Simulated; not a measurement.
System: NiF₂, 6 atoms in the cell.

```
Ni F
1.0
     4.65000    0.00000    0.00000
     0.00000    4.65000    0.00000
     0.00000    0.00000    3.08400
Ni F
2 4
Cartesian
  0.0000 0.0000 0.0000
  2.3250 2.3250 1.5420
  1.4136 1.4136 0.0000
  3.2364 3.2364 0.0000
  3.7386 0.9114 1.5420
  0.9114 3.7386 1.5420
```

The calculation used r²SCAN, plane waves, PAW datasets (generated soft set 1) (development build).

Cutoff 500 eV; k-mesh 4×4×6 Γ-centred; Fermi–Dirac smearing of 0.05 eV; starting moments Ni1 2, Ni2 -2 μB.

(1) How large is the gap on this mesh, is it direct, and where do the band edges lie (fractions of the reciprocal vectors of this cell)?

(2) List the levels near the gap for spin up at (0.000, 0.000, 0.000), (0.000, 0.000, -0.500), (0.000, 0.250, 0.333), (0.250, 0.250, 0.333), (-0.500, -0.500, 0.000), in eV from the top of the valence band (v1 is the highest filled band, c1 the lowest empty one).

(3) List the levels near the gap for spin down at (0.000, 0.000, 0.000), (0.000, 0.000, -0.500), (0.000, 0.250, 0.333), (0.250, 0.250, 0.333), (-0.500, -0.500, 0.000), in eV from the top of the valence band (v1 is the highest filled band, c1 the lowest empty one).

Answers

(1) 3.06 eV, indirect from (0.000, 0.000, 0.000) to (-0.500, -0.500, 0.000); the smallest direct gap is 3.12 eV.

(2) 
| k | v4 | v3 | v2 | v1 | c1 | c2 | c3 |
| --- | --- | --- | --- | --- | --- | --- | --- |
| (0.000, 0.000, 0.000) | -1.14 | -0.27 | -0.08 | 0.00 | 3.54 | 3.67 | 4.32 |
| (0.000, 0.000, -0.500) | -0.94 | -0.41 | -0.33 | -0.15 | 3.29 | 3.34 | 9.32 |
| (0.000, 0.250, 0.333) | -1.06 | -0.36 | -0.25 | -0.17 | 3.29 | 3.54 | 7.64 |
| (0.250, 0.250, 0.333) | -0.89 | -0.39 | -0.29 | -0.19 | 3.24 | 3.49 | 8.09 |
| (-0.500, -0.500, 0.000) | -0.90 | -0.32 | -0.07 | -0.06 | 3.06 | 3.67 | 8.31 |

(3) 
| k | v4 | v3 | v2 | v1 | c1 | c2 | c3 |
| --- | --- | --- | --- | --- | --- | --- | --- |
| (0.000, 0.000, 0.000) | -1.14 | -0.27 | -0.08 | 0.00 | 3.54 | 3.67 | 4.32 |
| (0.000, 0.000, -0.500) | -0.94 | -0.41 | -0.33 | -0.15 | 3.29 | 3.34 | 9.32 |
| (0.000, 0.250, 0.333) | -1.06 | -0.36 | -0.25 | -0.17 | 3.29 | 3.54 | 7.64 |
| (0.250, 0.250, 0.333) | -1.11 | -0.37 | -0.25 | -0.18 | 3.32 | 3.63 | 7.99 |
| (-0.500, -0.500, 0.000) | -0.90 | -0.32 | -0.07 | -0.06 | 3.06 | 3.67 | 8.31 |

A gap read on the mesh is an upper bound of this method's gap, since the mesh can miss a band edge. One magnetic order was tried; another may lie lower. Semilocal functionals give gaps that mostly lie well below measured ones.
